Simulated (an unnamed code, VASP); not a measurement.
SiW in VASP and in the unnamed code

Contents of INCAR:

```
SYSTEM = SiW
ALGO = Normal
EDIFF = 1E-6
EDIFFG = -0.05
ENCUT = 600
GGA = PS
IBRION = 2
ISIF = 3
ISMEAR = 0
LASPH = .True.
LCHARG = .False.
LREAL = .False.
LWAVE = .False.
NELM = 80
NSW = 100
PREC = Accurate
SIGMA = 0.1
```

KPOINTS

```
k-points
0
Gamma
  6 6 6
  0 0 0
```

POSCAR

```
SiW
1.0
    0.0000000000      2.6254380617      2.6254380617
    2.6254380617      0.0000000000      2.6254380617
    2.6254380617      2.6254380617      0.0000000000
W Si
1 1
Direct
    0.0000000000      0.0000000000      0.0000000000
    0.2500000000      0.2500000000      0.2500000000
```

Input for the unnamed code:

```yaml
crystal:
  lattice:
    - [0.0, 2.6254380617, 2.6254380617]
    - [2.6254380617, 0.0, 2.6254380617]
    - [2.6254380617, 2.6254380617, 0.0]
  atoms:
    - { symbol: W, position: [0.0, 0.0, 0.0] }
    - { symbol: Si, position: [0.25, 0.25, 0.25] }
basis:
  ecutwfc: 420
kpoints:
  mp_grid: { grid: [6, 6, 6] }
hamiltonian:
  xc: pbesol
scf:
  occupations: { method: gaussian, width: 0.1 }
output:
  forces: true
  stress: true
  eigenvalues: true
relax:
  adjacent_minimum: "off"
  f_tol: 0.05
  max_steps: 80
  cell: { stress_tol: 0.5 }
```

The cell was built by a generator and needn't be a form met in nature.

Alike in both runs: task relaxation of cell and atoms; functional PBEsol; k mesh 6 × 6 × 6; occupations gaussian, width 0.1 eV; no spin polarisation.

|  | VASP | unnamed code |
| --- | --- | --- |
| version | VASP 6.6.1 | unnamed code |
| potentials or method | VASP PAW PBE potentials, release 64 (W_sv, Si) | scalar-relativistic, plane waves, PAW |
| plane-wave cutoff (eV) | 600 | 420 |
| valence electrons in the cell | 18 | 18 |

VASP gave:

| Item | Value |
| --- | --- |
| gap on the k mesh at the Fermi level, each at its own relaxed structure (eV) | none |
| relaxed volume (Å³/atom) | 21.15 |
| relaxed cell length with the largest relative difference (Å) | 3.911 |
| energy change over the relaxation (meV/atom) | -207 |

Question: Estimate the unnamed code's values.

Answer: gap on the k mesh at the Fermi level, each at its own relaxed structure (eV): none; relaxed volume (Å³/atom): 21.03; relaxed cell length with the largest relative difference (Å): 3.904; energy change over the relaxation (meV/atom): -203.

A gap of «none» marks a metal or a gap that the smearing closes.

Caveats: the volume moved by over 15 % (VASP); the PAW data sets were made with another functional, which shifts forces and pressure a little (VASP). Spin-orbit coupling is left out, which matters for the levels of W.

Cost of the runs:

- unnamed code: 13 s of wall time on 1 thread of an Intel Xeon at 2.5 GHz (Skylake/Cascade Lake), started by `dft run input.yaml --threads 1 --pin off --max-ram 2560MiB --backend cpu --events-out ev --progress --plain --runs-dir out`.

Each run was timed once on a host shared with other jobs, which can slow it. The unnamed code's time covers its whole relaxation, of 4 steps. The unnamed code was a development build. These times show the scale of the cost.
